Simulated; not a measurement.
# Relaxing ZrP3

Level of theory: DFT PBE, scalar-relativistic, plane waves, PAW. Cutoff 420 eV, Γ-centred k mesh, Gaussian smearing, no spin polarisation in the final step.

The start puts ZrP3 on the A15 structure type (Pm-3n, No. 223), with Zr in place of Si, P in place of Cr, at a guessed volume.

```
CELL_PARAMETERS angstrom
5.20264 0.00000 0.00000
0.00000 5.20264 0.00000
0.00000 0.00000 5.20264
ATOMIC_POSITIONS crystal
Zr 0.00000 0.00000 0.00000
Zr 0.50000 0.50000 0.50000
P 0.00000 0.50000 0.25000
P 0.00000 0.50000 0.75000
P 0.25000 0.00000 0.50000
P 0.75000 0.00000 0.50000
P 0.50000 0.75000 0.00000
P 0.50000 0.25000 0.00000
```

Cell and atoms relax at zero pressure; the relaxation can't lower the symmetry of the start. After a coarse first stage the cell is made exact in the group found at 0.06 Å.

Energies over the elements count from the elements' standard structures at the same level, with no empirical corrections.

Question: Which crystal results?

Answer: It keeps Pm-3n (No. 223). The result has the A15 structure. Conventional cell: a = 5.038 Å. Zr is coordinated by 12 P at 2.82 Å; P has 2 P at 2.52 Å, 4 Zr at 2.82 Å and 8 P at 3.08 Å.

Space group Pm-3n (No. 223). a = 5.038 Å, b = 5.038 Å, c = 5.038 Å, α = 90.00°, β = 90.00°, γ = 90.00°
```tsv
atom	site	symmetry	x	y	z
Zr	2a	m-3.	0.0000	0.0000	0.0000
P	6c	-4m.2	0.0000	0.5000	0.2500
```

Question: What are its volume, energy, density and gap?

Answer: The volume per atom is 15.98 Å³, the density is 4.78 g/cm³ and the energy over the elements is -0.33 eV/atom. The gap on the 8×8×8 mesh is 0 eV (a metal).

The final run used a 8×8×8 mesh on its 8-atom cell and 0.10 eV smearing. The k mesh leaves about 4 meV/atom of noise in metals. Symmetry constrained the relaxation, so the result can be a saddle point. The steps took roughly 60 core-seconds in all.

Cost: 3 runs of about 1.1 core-minutes in all, on Arm Neoverse V1 (shared hosts).